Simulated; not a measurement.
## CaSe (zincblende structure)

Method: r²SCAN, scalar-relativistic; no spin polarisation; PAW, 500 eV, 6×6×6 k-mesh, Gaussian smearing of 0.05 eV. The datasets are the program's generated set soft_2.

```yaml
crystal:
  lattice:
    - [0.00000, 3.27951, 3.27951]
    - [3.27951, 0.00000, 3.27951]
    - [3.27951, 3.27951, 0.00000]
  atoms:
    - { symbol: Ca, position: [0.00000, 0.00000, 0.00000] }
    - { symbol: Se, position: [0.25000, 0.25000, 0.25000] }
```

This is a trial structure: the heavier alkaline earths' oxides and chalcogenides take the rock-salt structure.

Cell and atoms are those of this level's equilibrium.

The cell has space group F-43m (read at 0.01 Å). In it the stress is 0.00, 0.00, 0.00, 0.00, 0.00, 0.00 GPa and the largest force component 0.000 eV/Å. Each change below starts from this cell, without further relaxation. Stress is in GPa, positive in compression, in the order xx, yy, zz, yz, xz, xy; energies are counted from the cell above.

Q: One atom was moved along a Cartesian axis, and these forces appeared. Which atom, and about how far?
| atom | Fx (eV/Å) | Fy | Fz |
| --- | --- | --- | --- |
| Ca1 | 0.000 | 0.495 | 0.000 |
| Se2 | 0.000 | -0.495 | 0.000 |

A: Atom 2 (Se) is moved by 0.12 Å along y; the energy changes by 29.8 meV per cell. Moving the other atom the opposite way is the same thing.

Q: What stress follows from an engineering strain of 3 % in xx, atoms carried along?

A: -1.16, -0.92, -0.92, 0.00, 0.00, 0.00 GPa; the energy changes by 7.7 meV per cell. The gap on the mesh goes from 3.70 eV to 3.56 eV.
The change of the stress over the strain gives a clamped-atom stiffness of about 39 GPa for this component, a secant value that lies under the elastic constant in tension and over it in compression, by several per cent for each per cent of strain.
In a harmonic crystal the energy would rise by V(½Cε² − σ₀ε), with σ₀ the stress of the unstrained cell, = 7.7 meV, which matches.

Q: All atoms and the cell are disturbed at random:
```xyz
2
Lattice="-0.0385 3.2824 3.2566 3.2341 0.0145 3.2036 3.3051 3.3005 -0.0565" Properties=species:S:1:pos:R:3 pbc="T T T"
Ca   -0.0613   -0.0882   -0.0087
Se    1.6864    1.7376    1.6096
```
Give the energy change, the stress and the forces.

A: 65.9 meV per cell; stress 0.31, 0.04, 0.61, -1.49, -1.29, -0.20 GPa. The gap on the mesh goes from 3.70 eV to 3.50 eV.
| atom | Fx (eV/Å) | Fy | Fz |
| --- | --- | --- | --- |
| Ca1 | 0.473 | 0.505 | -0.065 |
| Se2 | -0.473 | -0.505 | 0.065 |

Kohn–Sham gaps of semilocal functionals lie under measured ones, often by a third or more.

Cost: 4 timed runs behind this (r2SCAN single point; inputs of 2 atoms) took 5.5 to 19 s of wall time each, on 2 threads of Arm Neoverse V1. Launch command: `dft run input.yaml --threads 2 --pin off --max-ram 2662MiB --backend cpu --events-out ev --progress --plain --runs-dir out`. The hosts were shared, and the program was a development build.
